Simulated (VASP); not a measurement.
# Cs: relaxation of the cell

Cs, Im-3m (no. 229), 1 atom in the cell. LDA; PAW potentials Cs_sv (LDA set).

The cell is changed on purpose: volume scaled by 1.1.

What the run is for: cell; Relaxation passes: 3.

## Input

INCAR.step1:
```
  ALGO = Normal
  EDIFF = 1E-7
  EDIFFG = -0.002
  ENCUT = 650
  GGA = CA
  GGA_COMPAT = F
  IBRION = 2
  ISIF = 3
  ISMEAR = 1
  KPAR = 2
  LASPH = T
  LCHARG = F
  LREAL = F
  LWAVE = F
  NELM = 120
  NELMIN = 4
  NSW = 80
  POTIM = 0.5
  PREC = Accurate
  SIGMA = 0.05
```

INCAR.step4, as INCAR.step1 but for:
```
- EDIFFG = -0.002
- IBRION = 2
- ISIF = 3
- NELMIN = 4
- NSW = 80
- POTIM = 0.5
+ ISIF = 2
```

KPOINTS:
```
Automatic mesh
0
Gamma
  8 8 8
  0 0 0
```

POSCAR.step1:
```
Cs
1.0
   -3.2294522748      3.2294522748      3.2294522748
    3.2294522748     -3.2294522748      3.2294522748
    3.2294522748      3.2294522748     -3.2294522748
Cs
1
Direct
    0.0000000000      0.0000000000      0.0000000000
```

Commands (each step's output is kept before the next begins):
```
cat potpaw_LDA.64/Cs_sv/POTCAR > POTCAR
cp INCAR.step1 INCAR
cp POSCAR.step1 POSCAR
mpirun -np 2 vasp_std > vasp.out
cp CONTCAR POSCAR
mpirun -np 2 vasp_std > vasp.out
cp CONTCAR POSCAR
mpirun -np 2 vasp_std > vasp.out
cp CONTCAR POSCAR
cp INCAR.step4 INCAR
mpirun -np 2 vasp_std > vasp.out
```

## Result

- Volume (A^3): 95.402
- Pressure left (GPa): 0.00
- Ionic steps: 10
- SCF steps in all: 94

Ionic steps (each pass sets up its plane waves anew for its first cell):

| Pass | Step | Energy (eV) | Volume (A^3/atom) | Pressure (GPa) | SCF steps |
|---|---|---|---|---|---|
| 1 | 1 | -0.91294 | 134.7245 | -0.47 | 11 |
| 1 | 2 | -0.93394 | 127.2248 | -0.43 | 8 |
| 1 | 3 | -0.97875 | 106.4054 | -0.23 | 8 |
| 1 | 4 | -0.92734 | 71.8340 | 1.06 | 9 |
| 1 | 5 | -0.98710 | 97.1545 | -0.05 | 9 |
| 1 | 6 | -0.98735 | 95.2744 | 0.00 | 7 |
| 2 | 7 | -0.98674 | 95.2744 | 0.00 | 11 |
| 2 | 8 | -0.98674 | 95.3063 | 0.00 | 4 |
| 2 | 9 | -0.98674 | 95.4022 | 0.00 | 5 |
| 3 | 10 | -0.98674 | 95.4022 | 0.00 | 11 |

The volume after each pass is 95.2744, 95.4022, 95.4022 A^3/atom.

VASP 6.6.1 took 74 s on 2 cores (Intel Xeon 6975P-C (Granite Rapids)), a shared host.
